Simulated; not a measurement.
Two states of RbVF₃

```
CELL_PARAMETERS angstrom
4.21266 -0.02244 0.01266
-0.02244 4.08299 -0.05695
0.01266 -0.05695 4.14623
ATOMIC_POSITIONS crystal
Rb 0.94693 0.99073 0.00558
F 0.52759 0.46793 0.95485
F 0.95615 0.48285 0.54216
F 0.51359 0.99148 0.48493
V 0.50167 0.45998 0.50937
```

The numbers come from plane-wave PAW DFT: r2SCAN, with U_eff = 4.29 eV on V d (all-electron-ortho-atomic projectors), 500 eV, 4×5×4 (shifted by 0.5, 0.5, 0.5 steps) k points, fermi-dirac occupations (width 0.0435 eV). Nothing was relaxed.

State A: no moments (no spin polarisation). State B: V5 up (collinear spin).

Problem. Which state is lower, and how do they differ?

Solution. State B is lower by 773.0 meV an atom at zero smearing; in free energy at this smearing B lies -771.1 meV an atom from A.

| state | free energy (meV/atom) | largest moment in a small sphere (μB) | net moment (μB/cell) | gap on mesh (eV) | pressure (GPa) | largest force (eV/Å) |
| --- | --- | --- | --- | --- | --- | --- |
| A | 771.1 | 0.00 | 0.00 | metal | 9.7 | 4.41 |
| B | 0.0 | 2.06 | 3.00 | 4.32 | 11.5 | 4.56 |

Origin: a strained cell with displaced atoms, so it need not be a known compound. Caveats: an odd or shifted mesh can miss the band edges, so this level's true gap may be smaller; atoms or cell far from equilibrium; odd electron count without spin polarisation, so a magnetic state may lie lower; the Fermi level lies in a narrow band between gaps, which spin or distortion may split; the k mesh is coarse if the cell is a metal.

Of two timed runs behind this (inputs of 5 atoms), the shorter needed 68 s of wall time and the longer 72 s, on one thread (processor not recorded). The program was a development build.
